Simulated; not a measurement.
**NaGa4: a short molecular-dynamics run**

A trajectory of NaGa4, a distorted structure with 5 atoms that was not relaxed first: 30 steps of 1.5 fs under a Langevin thermostat and barostat at 600 K and 0 GPa.

All numbers below are computed with an electronic-structure code (DFT PBE, plane waves, PAW, scalar-relativistic, no spin polarisation).

**1. Starting point**

The cell holds 5 atoms (Ga4Na): a = 4.323 Å, b = 4.322 Å, c = 6.406 Å, α = 74.25°, β = 68.62°, γ = 95.74°.

Structure file:

```xyz
5
Lattice="-0.2152 4.3156 -0.1462 4.3155 -0.2152 0.0743 1.9511 2.2449 -5.6738" Properties=species:S:1:pos:R:3 pbc="T T T"
Ga    1.9469    4.3677   -2.7401
Ga    4.1386    2.1900   -2.8838
Na    4.1525   -0.0550   -0.0090
Ga    1.9976    2.0701   -1.2978
Ga    3.7143    4.2519   -4.7015
```

**2. Molecular dynamics**

The input, input.yaml:

```yaml
crystal:
  lattice:
    - [-0.215183, 4.315621, -0.146152]
    - [4.315543, -0.215183, 0.074341]
    - [1.951129, 2.24495, -5.673786]
  atoms:
    - { symbol: Ga, position: [0.783373, 0.279328, 0.46642] }
    - { symbol: Ga, position: [0.278737, 0.741946, 0.510812] }
    - { symbol: Na, position: [0.028013, 0.957547, 0.013411] }
    - { symbol: Ga, position: [0.382192, 0.380721, 0.223882] }
    - { symbol: Ga, position: [0.584357, 0.518901, 0.82039] }
  symmetry: { detect: false }
kpoints:
  mp_grid: { grid: [4, 4, 3] }
magnetization:
  spin_polarized: false
scf:
  occupations: { method: cold, width: 0.15 }
hamiltonian:
  pseudopotentials: { kind: paw }
  xc: pbe
basis:
  ecutwfc: 420
md:
  timestep: 1.5
  n_steps: 30
  ensemble: npt_langevin
  temperature: 600.0
  initial_velocities: maxwell_boltzmann
  seed: 988853
  pressure: 0.0
```

Run with:

```bash
$ dft run input.yaml --threads 2 --pin off --max-ram 2560MiB --backend cpu --events-out ev --progress --plain --runs-dir out
```

Output, cut to the lines that bear on the results:

```text
Warning: RAYON_NUM_THREADS=2 ignored (pool sized by the plan → 2); use --threads N
[...]
Pseudopotentials: kind: paw
Pseudopotential: Ga, paw, valence charge 13, recommended cutoff 420 eV (normal), Ga.paw
Pseudopotential: Na, paw, valence charge 9, recommended cutoff 420 eV (normal), Na.paw
Functional definition: PBE
[...]
Crystal: 5 atoms, lattice volume = 104.592 Å³
Basis set: ecut = 420 eV (smoothed over ±3.0 %; plane waves to 437.0 eV, density to 1747.9 eV), 2167 PW (Γ), exchange–correlation on 60×60×90 points (8 copies of the dense FFT grid, shifted against one another)
Bands: 37, of which v1, the nominal top of the filled ones, is band 31 counted from 1 (30 counted from 0)
Symmetry: 1 space group operations
k-points: 26 of 48 (time reversal used)
[...]
SCF iter   1: F=—  HF=-16618.639082 eV  |F-HF|=—  |Δ(HF+E_count)|=         —  Δρ=2.79e-3  dr2=3.05e-2  ethr=1.77e-3  ⟨swp⟩=6.2  Hψ=4300  notcnv=0
[...]
md step     0: t =     0.00 fs  T =   480.0 K  F+E_penalty+E_count = -16618.63141595 eV  E_kin = 0.310224 eV  conserved = -16618.56161895 eV  P_inst = 2.1101 GPa  V = 104.5919 Å³  selection 1  (11 SCF iters)
[...]
md step     1: t =     1.50 fs  T =   499.9 K  F+E_penalty+E_count = -16618.61928519 eV  E_kin = 0.323085 eV  conserved = -16618.56159824 eV  P_inst = 2.1530 GPa  V = 104.6452 Å³  selection 1  (7 SCF iters)
[...]
SCF iter   7: F=-16618.610805 eV  HF=-16618.610805 eV  |F-HF|=1.09e-9  |Δ(HF+E_count)|=   7.12e-9  S|Δr|=    0.00e0  Δρ=1.90e-6  dr2=3.85e-9  ethr=8.20e-12  ⟨swp⟩=5.0  Hψ=4128  notcnv=0
```

**3. The output, continued**

The log, continued, cut to the lines that bear on the results:

```text
[...]
md step     2: t =     3.00 fs  T =   477.0 K  F+E_penalty+E_count = -16618.61080522 eV  E_kin = 0.308272 eV  conserved = -16618.56161533 eV  P_inst = 2.1395 GPa  V = 104.7469 Å³  selection 1  (7 SCF iters)
[...]
md step     9: t =    13.50 fs  T =   458.6 K  F+E_penalty+E_count = -16618.64787130 eV  E_kin = 0.296379 eV  conserved = -16618.56167139 eV  P_inst = 1.8972 GPa  V = 105.4241 Å³  selection 1  (6 SCF iters)
[...]
md step    16: t =    24.00 fs  T =   509.7 K  F+E_penalty+E_count = -16618.76128489 eV  E_kin = 0.329396 eV  conserved = -16618.56179329 eV  P_inst = 1.7397 GPa  V = 105.4745 Å³  selection 1  (5 SCF iters)
[...]
md step    23: t =    34.50 fs  T =   525.9 K  F+E_penalty+E_count = -16618.84742489 eV  E_kin = 0.339869 eV  conserved = -16618.56173978 eV  P_inst = 1.5446 GPa  V = 105.7506 Å³  selection 1  (5 SCF iters)
[...]
  atom   1  Ga    -0.46658698    -0.45177791    -0.30212898
  atom   2  Ga     0.19431139    -0.25802516    -0.06195070
  atom   3  Na     0.10961220    -0.09302915     0.22839183
  atom   4  Ga    -0.42665294     0.49084723     0.34967852
  atom   5  Ga     0.58931768     0.31198391    -0.21399027
[...]
--- Stress (GPa, compression-positive) ---
        0.821658       1.153624      -1.059997
        1.153624       1.654636       0.286399
       -1.059997       0.286399      -0.486035
  P = ⅓ Tr σ = 0.6634 GPa (6.634 kbar)
--- MD trajectory: 30 steps, t = 0.0 → 45.0 fs ---
  final state: T = 560.4 K   F+E_penalty+E_count = -16618.86320922 eV   E_kin = 0.362170 eV
  conserved energy: peak-to-peak 2.036e-4 eV (4.071e-5 eV/atom) over 45.0 fs
  cell: V = 107.6503 Å³ at the end; means of 31 rows, the approach among them: V = 105.6319 Å³, P_inst = 1.7339 GPa
  mean static stress (GPa): xx 0.3142  yy 1.9642  zz 1.8944  yz 1.5917  xz -1.0128  xy 1.2664
  the result is of one more SCF, on plane waves selected at the last cell: its energy does not rank with the rows'
```

Run time: 2.1 min. Hardware: 2 threads of Arm Neoverse V1, shared host; peak memory 0.43 GiB.

**4. The trajectory**

One step in 2; energies are changes from step 0; msd is the mean square displacement from the start, the centre of mass held:

| time (fs) | T (K) | potential energy change (meV/atom) | conserved energy change (meV/atom) | volume (Å³/atom) | pressure (GPa) | msd Ga (Å²) | msd Na (Å²) |
| --- | --- | --- | --- | --- | --- | --- | --- |
| 0.0 | 480 | 0.0 | 0.00 | 20.92 | 2.1 | 0.000 | 0.000 |
| 3.0 | 477 | 4.1 | 0.00 | 20.95 | 2.1 | 0.000 | 0.000 |
| 6.0 | 394 | 5.0 | 0.00 | 20.99 | 2.1 | 0.001 | 0.001 |
| 9.0 | 401 | 3.5 | 0.00 | 21.04 | 2.0 | 0.001 | 0.002 |
| 12.0 | 453 | -0.7 | -0.01 | 21.08 | 1.9 | 0.002 | 0.004 |
| 15.0 | 530 | -6.5 | -0.02 | 21.07 | 1.9 | 0.004 | 0.005 |
| 18.0 | 546 | -13.2 | -0.02 | 21.06 | 1.9 | 0.005 | 0.006 |
| 21.0 | 531 | -19.9 | -0.03 | 21.08 | 1.8 | 0.007 | 0.006 |
| 24.0 | 510 | -26.0 | -0.03 | 21.09 | 1.7 | 0.009 | 0.006 |
| 27.0 | 590 | -32.5 | -0.03 | 21.12 | 1.7 | 0.012 | 0.007 |
| 30.0 | 590 | -37.9 | -0.02 | 21.12 | 1.7 | 0.015 | 0.008 |
| 33.0 | 578 | -41.6 | -0.03 | 21.13 | 1.6 | 0.018 | 0.009 |
| 36.0 | 579 | -44.7 | -0.03 | 21.19 | 1.5 | 0.021 | 0.011 |
| 39.0 | 624 | -46.9 | -0.03 | 21.28 | 1.4 | 0.025 | 0.013 |
| 42.0 | 607 | -47.4 | -0.03 | 21.42 | 1.2 | 0.029 | 0.017 |
| 45.0 | 560 | -46.4 | -0.02 | 21.53 | 1.0 | 0.033 | 0.023 |

time (fs), T (K) and a bar:
```
      0.0        480 ##########
      1.5        500 ############
      4.5        450 #######
      6.0        394 
      7.5        399 #
     10.5        418 ###
     12.0        453 #######
     13.5        459 ########
     15.0        530 ################
     18.0        546 ##################
     19.5        532 ################
     21.0        531 ################
     24.0        510 #############
     25.5        535 ################
     27.0        590 #######################
     30.0        590 #######################
     31.5        490 ###########
     33.0        578 #####################
     34.5        526 ###############
     37.5        652 ##############################
     39.0        624 ###########################
     40.5        627 ###########################
     43.5        555 ###################
     45.0        560 ###################
```

**5. Frames from the trajectory**

Positions (Å) and forces (eV/Å):

```xyz
5
Lattice="-0.215 4.320 -0.146 4.320 -0.215 0.074 1.953 2.247 -5.680" Properties=species:S:1:pos:R:3:forces:R:3 pbc="T T T" time_fs=6.0 T=394 dE=0.0252
Ga    1.940    4.366   -2.729   -0.140   -1.108   -0.875
Ga    4.143    2.209   -2.891    0.082   -0.029   -0.358
Na    4.193   -0.049   -0.020   -0.229   -0.323    0.065
Ga    2.021    2.046   -1.302    0.045    1.059   -1.080
Ga    3.700    4.273   -4.705    0.241    0.401    2.248
5
Lattice="-0.216 4.327 -0.147 4.327 -0.216 0.075 1.956 2.251 -5.688" Properties=species:S:1:pos:R:3:forces:R:3 pbc="T T T" time_fs=12.0 T=453 dE=-0.0037
Ga    1.936    4.361   -2.724   -0.147   -1.168   -0.897
Ga    4.145    2.231   -2.903    0.119   -0.057   -0.361
Na    4.220   -0.042   -0.030   -0.257   -0.337    0.070
Ga    2.046    2.032   -1.314   -0.008    1.128   -0.725
Ga    3.689    4.298   -4.698    0.293    0.434    1.913
5
Lattice="-0.216 4.325 -0.146 4.325 -0.216 0.075 1.956 2.250 -5.687" Properties=species:S:1:pos:R:3:forces:R:3 pbc="T T T" time_fs=16.5 T=608 dE=-0.0498
Ga    1.931    4.345   -2.719   -0.167   -1.141   -0.870
Ga    4.146    2.245   -2.911    0.135   -0.087   -0.345
Na    4.228   -0.031   -0.040   -0.259   -0.340    0.077
Ga    2.063    2.024   -1.323   -0.060    1.124   -0.432
Ga    3.682    4.312   -4.675    0.351    0.445    1.569
5
Lattice="-0.216 4.327 -0.147 4.327 -0.216 0.075 1.956 2.251 -5.689" Properties=species:S:1:pos:R:3:forces:R:3 pbc="T T T" time_fs=22.5 T=453 dE=-0.1144
Ga    1.935    4.323   -2.719   -0.224   -1.015   -0.766
Ga    4.154    2.264   -2.925    0.155   -0.130   -0.309
Na    4.225   -0.019   -0.061   -0.224   -0.319    0.096
Ga    2.088    2.022   -1.337   -0.142    1.027   -0.104
Ga    3.672    4.330   -4.648    0.434    0.437    1.083
5
Lattice="-0.216 4.329 -0.147 4.329 -0.216 0.075 1.957 2.252 -5.692" Properties=species:S:1:pos:R:3:forces:R:3 pbc="T T T" time_fs=28.5 T=620 dE=-0.1770
Ga    1.938    4.296   -2.725   -0.306   -0.779   -0.595
Ga    4.158    2.281   -2.939    0.184   -0.175   -0.247
Na    4.208   -0.015   -0.081   -0.153   -0.270    0.120
Ga    2.111    2.028   -1.343   -0.226    0.809    0.058
Ga    3.666    4.345   -4.617    0.502    0.415    0.664
5
Lattice="-0.216 4.330 -0.147 4.330 -0.216 0.075 1.958 2.253 -5.693" Properties=species:S:1:pos:R:3:forces:R:3 pbc="T T T" time_fs=33.0 T=578 dE=-0.2079
Ga    1.932    4.277   -2.728   -0.341   -0.649   -0.507
Ga    4.164    2.297   -2.952    0.172   -0.217   -0.186
Na    4.190   -0.012   -0.096   -0.096   -0.235    0.144
Ga    2.125    2.028   -1.347   -0.268    0.700    0.147
Ga    3.665    4.358   -4.594    0.532    0.402    0.402
5
Lattice="-0.216 4.341 -0.147 4.341 -0.216 0.075 1.962 2.258 -5.707" Properties=species:S:1:pos:R:3:forces:R:3 pbc="T T T" time_fs=39.0 T=624 dE=-0.2346
Ga    1.935    4.266   -2.743   -0.403   -0.519   -0.382
Ga    4.182    2.324   -2.974    0.165   -0.255   -0.108
Na    4.166   -0.023   -0.118    0.005   -0.161    0.182
Ga    2.149    2.030   -1.355   -0.333    0.573    0.247
Ga    3.673    4.390   -4.573    0.567    0.362    0.061
5
Lattice="-0.217 4.357 -0.148 4.357 -0.217 0.075 1.970 2.267 -5.729" Properties=species:S:1:pos:R:3:forces:R:3 pbc="T T T" time_fs=45.0 T=560 dE=-0.2318
Ga    1.942    4.271   -2.762   -0.467   -0.452   -0.302
Ga    4.202    2.352   -3.001    0.194   -0.258   -0.062
Na    4.142   -0.030   -0.146    0.110   -0.093    0.228
Ga    2.185    2.038   -1.371   -0.427    0.491    0.350
Ga    3.688    4.430   -4.564    0.589    0.312   -0.214
```

**6. Outcome**

| quantity | value |
| --- | --- |
| length | 30 steps of 1.5 fs |
| temperature, first and last step | 480 and 560 K |
| temperature, second half | mean 569 K, from 453 to 652 K |
| potential energy, second half | -40 meV/atom from the start |
| largest change of the conserved energy | 0.04 meV/atom |
| volume, first and last step | 20.92 and 21.53 Å³/atom |
| mean square displacement, second half | Ga 0.019, Na 0.011 Å² |

What this shows: Against a set 600 K the second half averages 569 K with a spread of 53 K (in equilibrium 5 atoms would scatter by about 219 K, over a far longer run). The conserved energy strays from its start by at most 0.04 meV/atom, under 0.1 % of the mean kinetic energy, so a step of 1.5 fs is short enough over this time. No atom gets farther than 0.23 Å from its start, with the drift of the whole removed, against a typical distance of 2.4 Å between sites at the start. The volume changes by +2.9 % from first to last step, and is still moving at the end, so it is no equilibrium value. Settings off the usual here: crystal.symmetry. 45 fs on 5 atoms is far too short and small for converged averages.
